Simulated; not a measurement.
# Ag(111) / 1 layer Os(0001) / Ag(111): resistance against film thickness

Wanted: interface resistance and thickness dependence for Ag(111) / 1 layer Os(0001) / Ag(111).

Method: plane-wave DFT, PBE, PAW files; ballistic transport by layer matching (Landauer), zero bias.

**1. The structure**

The cell holds 9 atoms: 8 Ag and 1 Os. Cell: a = 2.889 Å, b = 2.889 Å, c = 20.807 Å, α = 90.0°, β = 90.0°, γ = 120.0°. It derives from Ag and Os. Regions: lead, 8 atoms (8 Ag); films, 1 atom (1 Os). The structure is stacked along c, and the current runs across the ab planes.

**2. With 1 layer**

The film is laid into the lead at the lead's in-plane lattice, and the cell closes on the lead's own image. The mesh across the current, 28×28, is finer than the density's, because channels open and close sharply across the zone. Energies from -1 to 1 eV in steps of 0.036 eV cover the slope of the Fermi function at 300 K, so the program can form a conductance.

input.yaml

```yaml
crystal:
  lattice:
    - [2.8893797293, 0.0, 0.0]
    - [-1.4446898646, 2.5022762467, 0.0]
    - [0.0, 0.0, 20.8072899885]
  atoms:
    - { symbol: Ag, position: [0.0, 0.0, 0.0566909163] }
    - { symbol: Ag, position: [0.3333333333, 0.6666666667, 0.1700727489] }
    - { symbol: Ag, position: [0.6666666667, 0.3333333333, 0.2834545815] }
    - { symbol: Ag, position: [0.0, 0.0, 0.396836414] }
    - { symbol: Os, position: [0.3333333333, 0.6666666667, 0.5] }
    - { symbol: Ag, position: [0.6666666667, 0.3333333333, 0.603163586] }
    - { symbol: Ag, position: [0.0, 0.0, 0.7165454185] }
    - { symbol: Ag, position: [0.3333333333, 0.6666666667, 0.8299272511] }
    - { symbol: Ag, position: [0.6666666667, 0.3333333333, 0.9433090837] }
kpoints:
  mp_grid: { grid: [15, 15, 2] }
hamiltonian:
  xc: pbe
scf:
  occupations: { method: fermi_dirac, width: 0.1 }
output:
  transmission: { leads: [[0, 1]], kmesh: [28, 28], e_range: [-1.0, 1.0], de: 0.036 }
  write_potential: true
  write_density: true
  volumetric_format: npy
  elf: true
```

The run is started by

```
dft run input.yaml --threads 4 --pin off --max-ram 8192MiB --backend cpu --events-out ev --progress --plain --runs-dir out
```

Numbers of over 12 decimals in the logs are rounded to 6 here.

Log:

```text
Engine: dft, aarch64-unknown-linux-gnu
Pseudopotentials: kind: paw
Pseudopotential: Ag, paw, valence charge 19, recommended cutoff 420 eV (normal), Ag.paw
Pseudopotential: Os, paw, valence charge 16, recommended cutoff 420 eV (normal), Os.paw
Functional definition: PBE
  parameter kappa = 0.804
  parameter beta = 0.066725
  exchange = pbe_x(kappa = kappa, mu = beta*pi^2/3)
  correlation = pbe_c(beta = beta)
Crystal: 9 atoms, lattice volume = 150.437 Å³
Basis set: ecut = 420 eV, 2925 PW (Γ)
Bands: 101, of which v1, the nominal top of the filled ones, is band 84 counted from 1 (83 counted from 0)
Symmetry: 12 space group operations
Space group: P-3m1 (ITA 164), of the structure as read, at distance tolerance 5.3e-5 Å
k-points: 54 of 450
Non-local potential: Ag, projectors of the file, l = 0: 3, l = 1: 2, l = 2: 2, l = 3: 1
Non-local potential: Os, projectors of the file, l = 0: 3, l = 1: 2, l = 2: 2, l = 3: 1
PAW form: soft (Blöchl's): semilocal exchange-correlation on the pseudo side does not see the compensation charge
PAW one-centre angular grid: Ag, 590 points (default); XC on 64 Gauss nodes
PAW one-centre angular grid: Os, 590 points (default); XC on 64 Gauss nodes
Initial density: superposition of atomic densities (neutral atoms: chi_scale 0, normalization atom), corrected by the library's trained network
Initial wavefunctions: pseudopotential atomic-orbital guess
Functional: x = pbe(κ = 0.804, μ = 0.219515), c = pbe(β = 0.066725)
SCF iter   1: F=—  HF=-72107.177429 eV  |F-HF|=—  |Δ(HF+E_count)|=         —  Δρ=9.85e-3  dr2=3.99e0  ethr=1.77e-3  ⟨swp⟩=5.1  Hψ=16793  notcnv=0  defer=220
preconditioner: auto → Kerker (q_TF=auto, 2.779 Å⁻¹)  [metal: Δε(μ)=0.022 eV  Ē_g=10.481 eV  σ=0.100 eV  W_gap=0.06  n_scr=60 (ndim 8)  ℏωp=29.7 eV  f_vac=0.000  D(μ)=4.32/eV (n_scr^D=14)]
SCF iter   2: F=—  HF=-72107.150245 eV  |F-HF|=—  |Δ(HF+E_count)|=   2.72e-2  Δρ=5.37e-3  dr2=1.67e0  ethr=1.77e-3  ⟨swp⟩=1.1  Hψ=6331  notcnv=0  defer=209
SCF iter   3: F=—  HF=-72107.129305 eV  |F-HF|=—  |Δ(HF+E_count)|=   2.09e-2  Δρ=1.14e-3  dr2=6.72e-2  ethr=9.93e-4  ⟨swp⟩=1.0  Hψ=5074  notcnv=0  defer=233
SCF iter   4: F=—  HF=-72107.127400 eV  |F-HF|=—  |Δ(HF+E_count)|=   1.90e-3  Δρ=4.79e-4  dr2=7.80e-3  ethr=4.00e-5  ⟨swp⟩=1.0  Hψ=5389  notcnv=0  defer=238
SCF iter   5: F=—  HF=-72107.127038 eV  |F-HF|=—  |Δ(HF+E_count)|=   3.62e-4  Δρ=2.09e-4  dr2=8.73e-4  ethr=4.64e-6  ⟨swp⟩=1.0  Hψ=5126  notcnv=0  defer=238
SCF iter   6: F=—  HF=-72107.126976 eV  |F-HF|=—  |Δ(HF+E_count)|=   6.22e-5  Δρ=6.35e-5  dr2=7.48e-5  ethr=5.19e-7  ⟨swp⟩=1.2  Hψ=5166  notcnv=0  defer=238
SCF iter   7: F=—  HF=-72107.126962 eV  |F-HF|=—  |Δ(HF+E_count)|=   1.41e-5  Δρ=2.23e-5  dr2=5.11e-6  ethr=4.45e-8  ⟨swp⟩=1.3  Hψ=5329  notcnv=0  defer=258
SCF iter   8: F=—  HF=-72107.126961 eV  |F-HF|=—  |Δ(HF+E_count)|=   3.54e-7  Δρ=9.14e-6  dr2=1.07e-6  ethr=3.04e-9  ⟨swp⟩=1.2  Hψ=5090  notcnv=0  defer=258
SCF iter   9: F=—  HF=-72107.126961 eV  |F-HF|=—  |Δ(HF+E_count)|=   9.50e-8  Δρ=4.56e-6  dr2=2.12e-7  ethr=6.36e-10  ⟨swp⟩=1.1  Hψ=5090  notcnv=0  defer=258
SCF iter  10: F=-72107.126961 eV  HF=-72107.126961 eV  |F-HF|=2.51e-8  |Δ(HF+E_count)|=   2.30e-8  Δρ=1.98e-6  dr2=2.70e-8  ethr=5.95e-11  ⟨swp⟩=7.8  Hψ=17359  notcnv=0
SCF 1 converged in 10 iterations: F = -72107.126961 eV  dr2 = 2.70e-8
  greatest PAW one-centre occupation: 1.000 electrons in one spin orbital (limit 2), on the Ag atom at site 5 (counted from 0), in its partial waves of l = 0
transmission: 216 of 2160 steps passed
transmission: 432 of 2160 steps passed
[...]
transmission: 2160 of 2160 steps passed
SCF converged after 10 iterations
Free energy (F): -72107.126961 eV
Harris-Foulkes:  -72107.126961 eV  (|F-HF|=2.51e-8)
Internal energy: -72106.988407 eV  (E = F + TS)
E sigma→0 (E₀):  -72107.057684 eV
Entropy (-TS):   -0.138554 eV (-15.395 meV/atom)
Fermi energy:    18.165832 eV
--- Per-component energies (eV) ---
  E_band       = -1942.949060
  E_kinetic    = 4781.417561
  E_local      = -18343.477407  (includes V_loc(G=0)·N_el)
  E_nonlocal   = 634.916897
  E_hartree    = 8322.786619
  E_xc         = -1746.973346
  E_vxc        = -2165.155855  (∫ρ·V_xc dr)
  E_paw        = -40224.689715  (= ΣΔE_a)
  E_vpaw       = -3496.229914  (= ΣTr[D̂ρ^β])
  E_aug_tail   = 0.002519  (compensation charges beyond the density's cutoff)
  E_ewald      = -25530.971534
  E_smearing   = -0.138554  (= −TS)
  E_closure    = -0.000000  (closes the sum)
  Σ components = -72107.126961   (vs F -72107.126961, Δ=0.00e0)
--- Band table (eV; the first three rows and the last of 54) ---
  k-point 0: bands = [... 80 lower, 14.9028, 15.0745, 15.0745, 15.6374, 16.7081, 16.7081, 17.2626, 17.4487, ... 13 higher]
  k-point 1: bands = [... 80 lower, 15.0554, 15.0615, 15.0615, 16.0965, 16.4040, 16.7081, 16.7081, 17.9456, ... 13 higher]
  k-point 2: bands = [... 80 lower, 14.9529, 15.0738, 15.3360, 15.9337, 16.5915, 16.8119, 17.3897, 17.6389, ... 13 higher]
  k-point 53: bands = [... 80 lower, 18.1535, 21.3108, 21.3177, 21.3177, 21.5153, 21.5153, 21.6330, 21.8037, ... 13 higher]
--- Transmission ---
  basis      : 61 plane waves across, 27 finite elements along
  points     : 80, standing for a mesh of 28 x 28
  filling    : by the input's occupations and mesh, since the crystals that have channels conduct as metals do. If one of these is a semiconductor, that mesh has misplaced its level
  energies   : 56 from -1.000000 to 0.980000 eV about the Fermi level, 0.036000 eV apart; the leads are filled to 0.000000 eV, and channels, transmission and decay are at 0.008000 eV
  crystal 0  : Ag1, at the sites [0, 1], period 2.3592 Å, over 18.87 Å; its Hamiltonian steps by up to 11.8 meV
    offset         : up to 0.0000 Å between an atom of the period and one for which it stands
    filled         : 46.2 meV over the level at which it is neutral
    channels       : 7.844388e-1 a spin
    conductance    : 8.4493e14 S/m² at 300 K; may be off by some 0.0 % by where its bands' edges are placed, 3.5 % from the k-mesh, 0.2 % from the distance to neutral
    slowest decay  : 0.0468 /Å at (0.0714, 0.0000)
  junction   : crystal 0 to crystal 0, 0.70 to 19.15 Å
    transmission   : 4.718042e-1 a spin
    conductance    : 5.1400e14 S/m² at 300 K (5.2847e14 on every other point, 5.1396e14 on every other energy)
    error estimate : 0.0 % from the energy spacing and 0.0 % from band edges of the leads and from resonances (wavevectors taken as independent; lower de), 5.2 % from the k-mesh, 2.9 % from the steps of its leads' Hamiltonians or their offsets (lay more layers), 0.2 % from the distance to neutral
    resistance     : 7.6203e-4 Ω µm² beyond half of each lead's own
```

Elapsed: 85 s, on 4 threads of Arm Neoverse V1, shared host; peak memory 0.92 GiB.

Reading the cycles: dr2 is the Hartree energy of the density residual (eV), the measure of convergence; HF is the Harris–Foulkes estimate of the energy, which meets the free energy F at convergence.

Numbers from this step:

```yaml
free_energy: -72107.1270 eV
energy_at_zero_smearing: -72107.0577 eV
fermi_energy: 18.17 eV
cell_area: 7.230 Å²
step_of_the_lead_s_potential: 11.8 meV
ballistic_conductance_of_the_lead: 8.45e14 S/m²
estimated_errors_of_the_lead_s_conductance: 0, 3.5, 0.2 % (band edges, k-mesh, distance from neutral)
lead_conductance_per_cell: 0.7884 G₀
conductance_of_the_junction: 5.14e14 S/m²
junction_conductance_per_cell: 0.4796 G₀
estimated_errors_of_the_junction_s_conductance: 0, 0, 5.2, 2.9, 0.2 % (energy step, band edges, k-mesh, leads' steps, distance from neutral)
area_resistance_that_the_stack_adds_contact_term_taken_off_spin_by_spin: 0.7620 fΩ m²
```

Per spin. Transmission, zone mean against energy, zero at the Fermi level:

```csv
energy (eV),"transmission, zone mean"
-1.000,0.470
-0.892,0.472
-0.820,0.483
-0.712,0.476
-0.640,0.475
-0.532,0.487
-0.496,0.501
-0.424,0.490
-0.352,0.490
-0.244,0.481
-0.136,0.473
-0.064,0.484
0.008,0.472
0.044,0.490
0.116,0.484
0.224,0.504
0.332,0.533
0.404,0.571
0.512,0.616
0.620,0.593
0.692,0.588
0.800,0.587
0.872,0.589
0.980,0.580
```

Per spin. Open channels, zone mean, lead against energy, zero at the Fermi level:

energy (eV), open channels, zone mean, lead and a bar from the least value:
```
   -1.000      0.690 
   -0.928      0.690 
   -0.856      0.698 #
   -0.784      0.698 #
   -0.712      0.698 #
   -0.676      0.698 #
   -0.604      0.736 #######
   -0.532      0.782 ###############
   -0.460      0.800 ##################
   -0.388      0.792 ################
   -0.316      0.792 ################
   -0.244      0.792 ################
   -0.172      0.800 ##################
   -0.100      0.792 ################
   -0.028      0.784 ###############
    0.008      0.784 ###############
    0.080      0.815 ####################
    0.152      0.861 ############################
    0.224      0.846 #########################
    0.296      0.846 #########################
    0.368      0.846 #########################
    0.440      0.838 ########################
    0.512      0.838 ########################
    0.584      0.838 ########################
    0.656      0.838 ########################
    0.692      0.838 ########################
    0.764      0.823 #####################
    0.836      0.846 #########################
    0.908      0.876 ##############################
    0.980      0.869 #############################
```

Transmission over k1 and k2. At 0.0080 eV from the Fermi level.

Ten even steps from '0' (0.00) to '9' (1.00), each cell a mean:
```
2876488998854782700000000005
4699699999996998600000000000
2469998778778999431000000000
4789998631136999987400000000
6899788752125788789861000000
6899646764223577648997300000
5899613554312345422799730000
2799601232200122220169972000
3479643321000000112236994222
3679986542000000013467897773
6899998764100000002467899986
2278898764310000000246789986
4343499643211000000123457964
2000389851122210001222116996
4000058996124442112444206998
6000004899735765322467636998
6000000379977887421367877998
5000000016899998620137999998
2000000000244999866666899954
3000000000006999799999997995
3300000000007388468999984788
6260244444207082713566653172
```
Columns: k1 (b1) from -0.5 to 0.464; rows upwards: k2 (b2) from -0.5 to 0.464.

Open channels over k1 and k2. At 0.0080 eV from the Fermi level.

Values, 12 rows by 16 columns, each cell a mean:
```
1.00 1.00 1.00 1.00 1.00 1.00 1.00 1.00 1.00 0.76 0.04 0.00 0.00 0.00 0.00 0.24
1.00 1.00 1.00 1.00 1.00 1.00 1.00 1.00 1.00 1.00 0.73 0.12 0.00 0.00 0.00 0.00
1.00 1.00 1.00 1.00 1.00 1.00 1.00 1.00 1.00 1.00 1.00 0.92 0.24 0.00 0.00 0.00
1.00 1.00 1.00 1.00 1.00 1.00 1.00 1.00 1.00 1.00 1.00 1.00 1.00 0.51 0.04 0.00
1.00 1.00 1.00 1.00 1.00 1.00 0.96 0.71 0.84 1.00 1.00 1.00 1.00 1.00 0.73 0.29
1.00 1.00 1.00 1.00 1.00 1.00 0.86 0.00 0.06 0.63 1.00 1.00 1.00 1.00 1.00 1.00
0.94 0.90 1.00 1.00 1.00 1.00 1.00 0.76 0.14 0.39 1.00 1.00 1.00 1.00 1.00 1.00
0.57 0.08 0.63 1.00 1.00 1.00 1.00 1.00 1.00 1.00 1.00 1.00 1.00 1.00 1.00 1.00
0.57 0.00 0.02 0.39 1.00 1.00 1.00 1.00 1.00 1.00 1.00 1.00 1.00 1.00 1.00 1.00
0.57 0.00 0.00 0.00 0.18 0.84 1.00 1.00 1.00 1.00 1.00 1.00 1.00 1.00 1.00 1.00
0.57 0.00 0.00 0.00 0.00 0.08 0.63 1.00 1.00 1.00 1.00 1.00 1.00 1.00 1.00 1.00
0.94 0.49 0.43 0.43 0.43 0.43 0.51 1.00 1.00 1.00 1.00 1.00 1.00 1.00 1.00 1.00
```
Columns: k1 (b1) from -0.5 to 0.464; rows upwards: k2 (b2) from -0.5 to 0.464.

Electrostatic potential energy in the ca plane at fractional y = 0.667, with atoms of Ag and Os within 0.2 Å of it. With pseudopotentials it is smooth inside the atoms' cores, unlike the true potential.

Ten even steps from '0' (-26 eV) to '9' (21 eV), each cell a mean:
```
57899999999865789865689998999865689975679999
57899999999865789865689998999865689975579999
78999766899877899987789865689877899987789987
99997323589999999999998510148999999999999853
99985100379999999999997200027999999999999730
99985100379999999999997200027999999999999730
99996312589999999999998400048999999999999852
78998756899877899987899854579987899987789986
```
Columns run along c (16.0 Å, from fractional 0.06 to 0.83 of the cell; values clipped at the 3rd and 97th percentile), rows up along a (2.9 Å). Atoms in or near the plane, at fractional coordinates: Ag at (0.17, 0.33), Os at (0.50, 0.33), Ag at (0.83, 0.33).

ELF in the ca plane at fractional y = 0.667, with atoms of Ag and Os within 0.2 Å of it. It is the smooth field of the valence electrons, not physical close to the nuclei.

Ten even steps from '0' (0.16) to '9' (0.80), each cell a mean:
```
31000000000122100013201222221023100012210000
31000000000123100013201222221023200013210000
10000122000011000001101123211011100001100001
00001465300000000000011367631100000000000025
00003798510000000000012674762200000000000148
00003798510000000000012674762210000000000148
00002566300000000000012377742100000000000036
10000122000011000001001124211001000001100002
```
Columns run along c (16.0 Å, from fractional 0.06 to 0.83 of the cell), rows up along a (2.9 Å). Atoms in or near the plane, at fractional coordinates: Ag at (0.17, 0.33), Os at (0.50, 0.33), Ag at (0.83, 0.33).

Valence density in the ca plane at fractional y = 0.667, with atoms of Ag and Os within 0.2 Å of it. It is the smooth field of the valence electrons, not physical close to the nuclei.

Ten steps, logarithmic in the rise over the least value, from '0' (0 e/Å³) to '9' (18 e/Å³), each cell a mean:
```
43100111001244311134321112211234311134421001
43100111001244311134321112111234321134421001
32101343210123210123211234321123210123211123
11013677420111100011112467642111100011110147
00015899630000000000112578752110000000000269
00015899731000000000012578763100000000000369
11013687520011000011112467642111100001100257
22101344210122210122211234321122210122210124
```
Columns run along c (16.0 Å, from fractional 0.06 to 0.83 of the cell), rows up along a (2.9 Å). Atoms in or near the plane, at fractional coordinates: Ag at (0.17, 0.33), Os at (0.50, 0.33), Ag at (0.83, 0.33).

The lead's potential steps by 12 meV from period to period, small in itself. The program estimates the junction's conductance to 5.2 % from the k-mesh, 0.2 % from the leads' distance from neutral and 2.9 % from their steps.

By hand: 1/G − 1/G_lead = 1/0.514 − 1/0.8449 = 0.762 fΩ m² with G in 10¹⁵ S/m².

**3. With 3 layers, k-mesh 15×15×1, film layers 3**

The stack now holds 3 film layers; the k-mesh follows the cell, and the energies span -0.27 to 0.27 eV.

System of this step: Ag(111) / 3 layers Os(0001) / Ag(111). The cell holds 11 atoms: 8 Ag and 3 Os. Its edges and angles: a = 2.889 Å, b = 2.889 Å, c = 24.675 Å, α = 90.0°, β = 90.0°, γ = 120.0°. It derives from Ag and Os. Regions: lead, 8 atoms (8 Ag); films, 3 atoms (3 Os). The structure is stacked along c, and the current runs across the ab planes.

input.yaml

```yaml
crystal:
  lattice:
    - [2.8893797293, 0.0, 0.0]
    - [-1.4446898646, 2.5022762467, 0.0]
    - [0.0, 0.0, 24.6751712461]
  atoms:
    - { symbol: Ag, position: [0.0, 0.0, 0.0478045045] }
    - { symbol: Ag, position: [0.3333333333, 0.6666666667, 0.1434135135] }
    - { symbol: Ag, position: [0.6666666667, 0.3333333333, 0.2390225225] }
    - { symbol: Ag, position: [0.0, 0.0, 0.3346315315] }
    - { symbol: Os, position: [0.3333333333, 0.6666666667, 0.421624024] }
    - { symbol: Os, position: [0.6666666667, 0.3333333333, 0.5] }
    - { symbol: Os, position: [0.3333333333, 0.6666666667, 0.578375976] }
    - { symbol: Ag, position: [0.6666666667, 0.3333333333, 0.6653684685] }
    - { symbol: Ag, position: [0.0, 0.0, 0.7609774775] }
    - { symbol: Ag, position: [0.3333333333, 0.6666666667, 0.8565864865] }
    - { symbol: Ag, position: [0.6666666667, 0.3333333333, 0.9521954955] }
kpoints:
  mp_grid: { grid: [15, 15, 1] }
hamiltonian:
  xc: pbe
scf:
  occupations: { method: fermi_dirac, width: 0.1 }
output:
  transmission:
    leads: [[0, 1]]
    kmesh: [28, 28]
    e_range: [-0.27, 0.27]
    de: 0.036
  write_potential: true
  write_density: true
  volumetric_format: npy
```

Log:

```text
[...]
Crystal: 11 atoms, lattice volume = 178.402 Å³
Basis set: ecut = 420 eV, 3479 PW (Γ)
Bands: 120, of which v1, the nominal top of the filled ones, is band 100 counted from 1 (99 counted from 0)
Symmetry: 6 space group operations
[...]
k-points: 27 of 225 (time reversal used)
[...]
--- Transmission ---
  basis      : 61 plane waves across, 33 finite elements along
  points     : 80, standing for a mesh of 28 x 28
[...]
filled         : 45.1 meV over the level at which it is neutral
    channels       : 7.844388e-1 a spin
[...]
slowest decay  : 0.0498 /Å at (0.0714, 0.0000)
  junction   : crystal 0 to crystal 0, 0.70 to 23.01 Å
    transmission   : 2.588722e-1 a spin
[...]
resistance     : 2.3564e-3 Ω µm² beyond half of each lead's own
[key lines of the parts left out:]
SCF converged after 10 iterations
Free energy (F): -94875.959202 eV
Fermi energy:    19.459445 eV
```

The job ended after 52 s (4 threads; peak memory 0.94 GiB; 3.3 min of CPU time).

Numbers from this step:

```yaml
free_energy: -94875.9592 eV
energy_at_zero_smearing: -94875.8877 eV
fermi_energy: 19.46 eV
step_of_the_lead_s_potential: 16.2 meV
estimated_errors_of_the_lead_s_conductance: 0, 3.5, 0.1 % (band edges, k-mesh, distance from neutral)
lead_conductance_per_cell: 0.7882 G₀
conductance_of_the_junction: 2.82e14 S/m²
junction_conductance_per_cell: 0.2636 G₀
estimated_errors_of_the_junction_s_conductance: 0.2, 0, 10.1, 8.7, 2.6 % (energy step, band edges, k-mesh, leads' steps, distance from neutral)
area_resistance_that_the_stack_adds_contact_term_taken_off_spin_by_spin: 2.356 fΩ m²
```

Per spin. Table of transmission, zone mean by energy, zero at the Fermi level:

```csv
energy (eV),"transmission, zone mean"
-0.270,0.310
-0.234,0.306
-0.198,0.296
-0.162,0.291
-0.126,0.299
-0.090,0.291
-0.054,0.265
-0.018,0.259
0.018,0.259
0.054,0.263
0.090,0.282
0.126,0.281
0.162,0.283
0.198,0.279
0.234,0.265
0.270,0.250
```

The conductance of the junction is 2.8e14 S/m², 45 % under the 5.1e14 S/m² of the last finished run.

(Part 1 of 2 ends here.)

[Logs are printed without paths, hosts, clocks, repeated set-up lines and the standing remarks that a program may print on its own settings, such as how far it seeks lower states.]

[Hosts, paths, dates, database ids (printed as entryN), source tags and the programs' standing remarks are cut or masked in the printed files.]
